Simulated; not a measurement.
Computed with DFT PBE, scalar-relativistic, plane waves, PAW. All cells share a 420 eV cutoff and Γ-centred k meshes spaced at most about 0.3 Å⁻¹ (about 0.25 or finer for metals, 2π included). No spin polarisation.

Temperature and zero-point effects are left out.

Task: Order these relaxed structures of Ca3Ge by energy, lowest first, with the energy over the lowest of them.
A.

```
Ca Ge
1.0
     0.00000    3.90698    3.90698
     3.90698    0.00000    3.90698
     3.90698    3.90698    0.00000
Ca Ge
3 1
Cartesian
  3.9070 3.9070 3.9070
  1.9535 1.9535 1.9535
  5.8605 5.8605 5.8605
  0.0000 0.0000 0.0000
```

B.

```
Ca Ge
1.0
     4.87026    0.00000    0.00000
     0.00000    4.87026    0.00000
     0.00000    0.00000    4.87026
Ca Ge
3 1
Direct
  0.00000 0.50000 0.50000
  0.50000 0.00000 0.50000
  0.50000 0.50000 0.00000
  0.00000 0.00000 0.00000
```

Result: B (0 meV/atom), A (182 meV/atom). Forms: B Cu3Au (L1_2) type, Pm-3m; A BiF3 (D0_3) type, Fm-3m. Counting Ca atoms around Ge (those within 1.25 times the shortest such distance or 1.15 times the sum of covalent radii; a plus sign parts nearer from farther groups): B has Ge 12; A has Ge 8+6. Both come from invented guesses.

Cells relaxed within their symmetry can be saddle points. Some candidate types were left out of the draw beforehand, so a known form may be missing.
